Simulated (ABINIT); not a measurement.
Here is an ABINIT 10.8.3 (patched build) calculation.

Contents of run.abi:

```
# Datasets: ground state, then fixed potential
ndtset 2

# Pseudopotentials
pp_dirpath "./"
pseudos "Ti.GGA_PBE-JTH.xml, Se.GGA_PBE-JTH.xml"

# Structure
acell 3*1.0 Angstrom
rprim
     3.6854000000     0.0000000000     0.0000000000
     0.0000000000     3.6854000000     0.0000000000
     0.0000000000     0.0000000000     4.8958600000
ntypat 2
znucl 22 34
natom 3
typat 1 2 2
xred
     0.0000000000     0.0000000000     0.0000000000
     0.0000000000     0.0000000000     0.5000000000
     0.5000000000     0.5000000000     0.0000000000

# Plane-wave basis
ecut 18.0
pawecutdg 36.0
pawxcdev 0

# Exchange and correlation
ixc -116133

# Bands and occupations
occopt 3
tsmear 0.05 eV

# SCF cycle
nstep 100

# Output
iomode 3
prtwf 0
prteig 0
prtebands 0
prtden1 1

# Dataset 1
kptopt1 1
ngkpt1 7 7 6
nshiftk1 1
shiftk1 0.0 0.0 0.0
nband1 16
tolvrs1 1.0e-9

# Dataset 2: bands along G-X-M-G-Z-R-A-Z
iscf2 -2
getden2 1
nband2 22
nbdbuf2 4
tolwfr2 1.0e-11
kptopt2 -7
ndivsm2 5
prteig2 1
kptbounds2
     0.0000000000     0.0000000000     0.0000000000
     0.0000000000     0.5000000000     0.0000000000
     0.5000000000     0.5000000000     0.0000000000
     0.0000000000     0.0000000000     0.0000000000
     0.0000000000     0.0000000000     0.5000000000
     0.0000000000     0.5000000000     0.5000000000
     0.5000000000     0.5000000000     0.5000000000
     0.0000000000     0.0000000000     0.5000000000
```

Potentials or basis: JTH PAW PBE v2.0.

Launch:

```bash
$ abinit run.abi > log 2>&1
```

(1) Predict the band gap on the k mesh.

(2) What does it give for the pressure?

## Answers

(1) none (metal or under the smearing width).

(2) -3.5 GPa.

Caveat: the PAW data sets were made with another functional, which shifts forces and pressure a little.

Time and hardware: the PBEsol band structure behind this (3 atoms in its input) took 48 s (wall time) on one thread of Intel Xeon 6975P-C (Granite Rapids). The host was shared, so the time is rough.
